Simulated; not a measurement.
All numbers below come from an electronic-structure code, DFT PBE, scalar-relativistic, plane waves, PAW. Settings: cutoff 420 eV, Γ-centred meshes spaced at most about 0.3 Å⁻¹ (2π included), Gaussian smearing. No spin polarisation.

These are static total energies at zero pressure.

Two relaxed structures of HfSiO4:

A.

```
CELL_PARAMETERS angstrom
0.00000 4.12785 4.12785
4.12785 0.00000 4.12785
4.12785 4.12785 0.00000
ATOMIC_POSITIONS crystal
Hf 0.00000 0.00000 0.00000
Si 0.25000 0.25000 0.25000
O 0.13583 0.13583 0.13583
O 0.59251 0.13583 0.13583
O 0.13583 0.13583 0.59251
O 0.13583 0.59251 0.13583
```

B.

```
CELL_PARAMETERS angstrom
6.05248 0.00000 0.00000
0.00000 4.94083 0.00000
0.00000 0.00000 4.78981
ATOMIC_POSITIONS crystal
Hf 0.50000 0.94286 0.80217
Hf 0.00000 0.05714 0.30217
Si 0.50000 0.35368 0.23547
Si 0.00000 0.64632 0.73547
O 0.79039 0.82714 0.59693
O 0.70961 0.17286 0.09693
O 0.29039 0.17286 0.09693
O 0.20961 0.82714 0.59693
O 0.00000 0.34932 0.59765
O 0.50000 0.65068 0.09765
O 0.00000 0.70336 0.06646
O 0.50000 0.29664 0.56646
```

**Question.** Which is lower in energy, and by how much?

**Answer.** A is lower, by 27 meV/atom. A has space group F-43m (No. 216), 23.4 Å³/atom and a gap of 4.76 eV on its mesh; B has space group Pmn2_1 (No. 31), 11.9 Å³/atom and a gap of 4.59 eV. Counting O atoms around Hf and Si (those within 1.25 times the shortest such distance or 1.15 times the sum of covalent radii), A has Hf 4, Si 4 and B has Hf 6, Si 4. The lower one is the more open, so pressure narrows the difference. In A, around Hf lie 4 O at 1.94 Å; Si has 4 O at 1.63 Å; O is surrounded by 1 Si at 1.63 Å and 1 Hf at 1.94 Å. In B, Hf is surrounded by 6 O at 2.02–2.21 Å and 1 Si at 2.90 Å; Si has 4 O at 1.61–1.69 Å and 1 Hf at 2.90 Å; around O on a site of symmetry 1 lie 1 Si at 1.69 Å and 2 Hf at 2.09–2.21 Å; 2 more sites not described. Both come from invented guesses. Shaken at random and relaxed again, A came back. The lowest form computed isn't among them: it has the zircon type, space group I4_1/amd (No. 141), 11.1 Å³/atom, is reached from a cell as deposited in COD and lies 111 meV/atom below the best shown. Checks on A: no imaginary mode on a 2×2×2 q mesh.

These runs have no spin–orbit coupling, which can matter for Hf. Kohn–Sham gaps at this level usually fall short of measured ones. Cells without such a test can be saddle points. Some structure types and database cells were kept out of the candidates from the start, so a known form may be missing.

A's advantage over B doesn't mean that HfSiO4 prefers four-coordinate hafnium: the zircon-type form, in which Hf has eight oxygen neighbours, lies well below both, in line with the known mineral hafnon. Energy therefore doesn't follow coordination number or density alone.

A is a cristobalite-like framework of corner-sharing tetrahedra with straight Hf–O–Si links, which keep the cations well apart. In B, the HfO6 and SiO4 units share an edge, bringing Hf and Si to 2.90 Å; the shared oxygens have the long bonds, 1.69 Å to Si and 2.21 Å to Hf. Cation repulsion and this strain probably offset the gain from higher coordination. Zircon also has shared edges, so edge sharing alone doesn't rule out a low energy.

The small A–B difference could shift with the functional, since PBE tends to favour open frameworks. Moderate compression would help B against A, but wouldn't make either the ground state, because zircon is both denser and lower in energy.
